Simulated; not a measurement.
Trial structure of AlIn5Sb6, not yet relaxed:

```cif
data_structure
_symmetry_space_group_name_H-M 'P3m1'
_symmetry_Int_Tables_number 156
_cell_length_a 4.2415
_cell_length_b 4.2415
_cell_length_c 20.7789
_cell_angle_alpha 90.000
_cell_angle_beta 90.000
_cell_angle_gamma 120.000
_cell_volume 323.73
loop_
_atom_site_label
_atom_site_type_symbol
_atom_site_symmetry_multiplicity
_atom_site_Wyckoff_symbol
_atom_site_fract_x
_atom_site_fract_y
_atom_site_fract_z
_atom_site_occupancy
Al1 Al 1 b 0.33333 0.66667 0.33333 1
In1 In 1 a 0.00000 0.00000 0.00000 1
In2 In 1 b 0.33333 0.66667 0.83333 1
In3 In 1 c 0.66667 0.33333 0.66667 1
In4 In 1 a 0.00000 0.00000 0.50000 1
In5 In 1 c 0.66667 0.33333 0.16667 1
Sb1 Sb 1 b 0.33333 0.66667 0.95833 1
Sb2 Sb 1 c 0.66667 0.33333 0.79167 1
Sb3 Sb 1 a 0.00000 0.00000 0.62500 1
Sb4 Sb 1 b 0.33333 0.66667 0.45833 1
Sb5 Sb 1 c 0.66667 0.33333 0.29167 1
Sb6 Sb 1 a 0.00000 0.00000 0.12500 1
```

These are results of DFT PBE, scalar-relativistic, plane waves, PAW, not measurements. Settings: cutoff 420 eV, Γ-centred mesh 6×6×1 on the computed 12-atom cell, Gaussian smearing of 0.10 eV; no spin polarisation.

The zero of energy is the elements' standard structures at the same level; no fitted shifts are applied.

Question: How far from equilibrium is it?

Answer: The pressure is 20.3 GPa (the mean over three directions, positive in compression), the largest force is 1.49 eV/Å, and the energy is +0.31 eV/atom against the elements. The shortest distance is 2.60 Å.

Question: How much does it gain on relaxing, and where does it end?

Answer: Relaxing gains about 0.43 eV/atom (the start's value is from the coarse mesh, so the gain is rough) in 11 ionic steps and ends at −0.12 eV/atom on the finer mesh. The symmetry stays P3m1 (No. 156). The volume per atom grows by 31.2 %, from 27.0 to 35.4 Å³. The shortest distance goes from 2.60 Å (Al–Sb and In–Sb) to 2.70 Å (Al–Sb). Conventional cell: a = 4.642 Å, c = 22.760 Å. Al has 4 Sb at 2.70–2.79 Å; around In on its first site lie 4 Sb at 2.86–2.87 Å; Sb on its first site is surrounded by 4 In at 2.86–2.87 Å; 9 more sites not described.

The last run used a 12×12×2 mesh (in the run's order of axes) for its 12-atom cell and Gaussian smearing of 0.10 eV. Spin–orbit coupling, which can matter for Sb, is left out. The relaxation can't lower the symmetry of the start. A structure relaxed within its symmetry needn't be a true minimum.

Wall times with 12 atoms in the input, where recorded: PBE single point, 37 s; PBE cell relaxation (2 runs), 4.9 to 18 min each. They ran on one thread of Intel Xeon at 2.5 GHz (Skylake/Cascade Lake). Launch command: `dft run input.yaml --threads 1 --pin off --max-ram 2560MiB --backend cpu --events-out ev --progress --plain --runs-dir out`. This isn't a like-for-like benchmark. The hosts were shared, so the times are rough. The program was a development build.
